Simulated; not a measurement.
Level of theory: DFT PBE, scalar-relativistic, plane waves, PAW, and for the lanthanide a 4f-in-core norm-conserving potential. Settings: cutoff 690 eV, Γ-centred meshes spaced at most about 0.3 Å⁻¹, and about 0.25 Å⁻¹ or finer for metals (2π included), Gaussian smearing. No spin polarisation in the final relaxations.

Temperature and zero-point effects are left out.

Two relaxed structures of SmS:

A.

```
CELL_PARAMETERS angstrom
3.46962 0.00000 0.00000
0.00000 3.46962 0.00000
0.00000 0.00000 3.46962
ATOMIC_POSITIONS crystal
Sm 0.50000 0.50000 0.50000
S 0.00000 0.00000 0.00000
```

B.

```
CELL_PARAMETERS angstrom
0.00000 3.12957 3.12957
3.12957 0.00000 3.12957
3.12957 3.12957 0.00000
ATOMIC_POSITIONS crystal
Sm 0.00000 0.00000 0.00000
S 0.75000 0.75000 0.75000
```

Question: Which is lower in energy, and by how much?

Answer: A is lower, by 133 meV/atom. A has the caesium chloride type, space group Pm-3m (No. 221), 20.9 Å³/atom and no gap on its mesh; B has the zinc blende type, space group F-43m (No. 216), 30.7 Å³/atom and no gap. Counting S atoms around Sm (those within 1.25 times the shortest such distance or 1.15 times the sum of covalent radii, 1.27 where that leaves under three), A has Sm 8 and B has Sm 4. The denser one is the lower, and pressure would at first widen the difference. Both come from invented guesses. A third cell relaxed alike, in Fm-3m, lies 0.32 eV/atom below the lower of the two. The part of the Crystallography Open Database at hand lists SmS in space group No. 225; sharing a group (Fm-3m) doesn't make a cell the listed structure.

In Pm-3m, F-43m an odd number of valence electrons (the lanthanide is held trivalent, its 4f shell in the core) allows no gap without spin; another valence of the lanthanide, a larger cell or a magnetic state could open one. A magnetic state wasn't ruled out in cells without spin, among them Pm-3m. Cells relaxed within their symmetry can be saddle points.

The lanthanide is trivalent by construction, without f bands, f moments or other valences.

Timing: 3 of the runs behind this (PBE cell relaxation; inputs of 2 atoms) needed 61 s to 3.1 min of wall time each, on one thread of Arm Neoverse N1. Launch command: `dft run input.yaml --threads 1 --pin off --max-ram 2560MiB --backend cpu --events-out ev --progress --plain --runs-dir out`. The hosts were shared, so the times are rough. The program was a development build.
